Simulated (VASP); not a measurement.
# HfS₂: excitons by G0W0 and the Bethe-Salpeter equation

HfS₂, sheet, 3 atoms in the cell. PBE, G0W0 and BSE; PAW potentials S_GW, Hf_sv_GW (PBE set).

GW step before the BSE: G0W0; Vacuum (Å): 20.

## Input

INCAR.step1:
```
PREC = Accurate
ENCUT = 280
ISMEAR = 0
SIGMA = 0.02
EDIFF = 1E-8
LASPH = True
KPAR = 4
LWAVE = True
LCHARG = False
```

INCAR.step2:
```
PREC = Accurate
ENCUT = 280
ISMEAR = 0
SIGMA = 0.02
EDIFF = 1E-7
LASPH = True
KPAR = 4
LWAVE = True
LCHARG = False
ALGO = Exact
NELM = 1
LOPTICS = True
ISTART = 1
NBANDS = 132
NEDOS = 2000
```

INCAR.step3:
```
PREC = Accurate
ENCUT = 280
ISMEAR = 0
SIGMA = 0.02
LASPH = True
KPAR = 4
LWAVE = True
LCHARG = False
ALGO = EVGW0
NELMGW = 1
ISTART = 1
NBANDS = 132
ENCUTGW = 80
NOMEGA = 48
NBANDSGW = 32
PRECFOCK = Fast
```

INCAR.step4:
```
PREC = Accurate
ENCUT = 280
ISMEAR = 0
SIGMA = 0.02
LASPH = True
KPAR = 4
LWAVE = False
LCHARG = False
ALGO = BSE
NBANDS = 132
NBANDSO = 4
NBANDSV = 6
IBSE = 2
NBSEEIG = 4
ENCUTGW = 80
PRECFOCK = Fast
ANTIRES = 0
OMEGAMAX = 25
CSHIFT = 0.15
NOMEGA = 1000
ISTART = 1
```

KPOINTS:
```
Automatic mesh
0
Gamma
  7 7 1
  0 0 0
```

POSCAR:
```
HfS2
1.0
    3.6396641800      0.0000000000      0.0000000000
   -1.8198320900     -3.1520416411      0.0000000000
    0.0000000000      0.0000000000    -22.8588062153
S Hf
2 1
Direct
    0.0000000000      1.0000000000      0.4374681646
    0.3333333334      0.6666666666      0.5625318354
    0.6666666667      0.3333333333      0.5000000000
```

Commands (each step's output is kept before the next begins):
```
cat potpaw_PBE.64/S_GW/POTCAR potpaw_PBE.64/Hf_sv_GW/POTCAR > POTCAR
cp INCAR.step1 INCAR
mpirun -np 4 vasp_std > vasp.out
cp INCAR.step2 INCAR
mpirun -np 4 vasp_std > vasp.out
cp INCAR.step3 INCAR
mpirun -np 4 vasp_std > vasp.out
cp INCAR.step4 INCAR
mpirun -np 4 vasp_std > vasp.out
```

## Result

- First bright excitation (eV): 2.92
- First excitation (eV): 2.88
- Binding of the first excitation (eV): 1.110
- Direct quasiparticle gap on the mesh (eV): 3.99
- Direct Kohn-Sham gap on the mesh (eV): 2.08

Light absorbed by the sheet at normal incidence, to first order:

| Energy (eV) | Share (%) |
|---|---|
| 1.0 | 0.1 |
| 1.5 | 0.2 |
| 2.0 | 0.6 |
| 2.5 | 2.6 |
| 3.0 | 26.8 |
| 3.5 | 8.0 |
| 4.0 | 3.7 |
| 4.5 | 3.1 |
| 5.0 | 4.5 |
| 5.5 | 10.4 |
| 6.0 | 11.7 |
| 6.5 | 20.7 |
| 7.0 | 13.7 |
| 7.5 | 12.2 |
| 8.0 | 12.3 |
| 8.5 | 8.6 |
| 9.0 | 5.1 |
| 9.5 | 5.4 |
| 10.0 | 4.6 |

Lowest excitations:

| Energy (eV) | Strength as printed |
|---|---|
| 2.881 | 0 |
| 2.922 | 21.7 |
| 2.922 | 21.7 |
| 2.937 | 0.0013 |
| 2.979 | 1.6 |
| 2.979 | 1.6 |
| 3.032 | 0 |
| 3.032 | 0 |

Make-up of the lowest excitation on this mesh:

| k point | From band | To band | Share |
|---|---|---|---|
| 0.000 0.000 0.000 | 12 | 14 | 0.40 |
| 0.000 0.000 0.000 | 11 | 13 | 0.40 |
| 0.000 0.143 0.000 | 12 | 13 | 0.02 |
| 0.143 0.000 0.000 | 12 | 13 | 0.02 |
| 0.143 -0.143 0.000 | 12 | 13 | 0.02 |
| 0.000 -0.143 0.000 | 12 | 13 | 0.02 |

The lowest pair of one-particle levels lies at 3.991 eV and the first excitation at 2.881 eV, 1.110 eV lower.

Half of the first excitation's weight sits on 2 of 1176 pairs.

Limits: The Coulomb interaction isn't cut off between the sheet's copies, so the quasiparticle gap and the binding go on moving with the vacuum; bands, mesh and cutoff of the G0W0 step are small, so absolute energies aren't converged; the pairs hold 4 valence and 6 conduction bands, and what lies beyond is missing from ε.

VASP 6.6.1 took 252 s on 4 cores (AMD EPYC 9R45 (Zen 5)), a shared host.
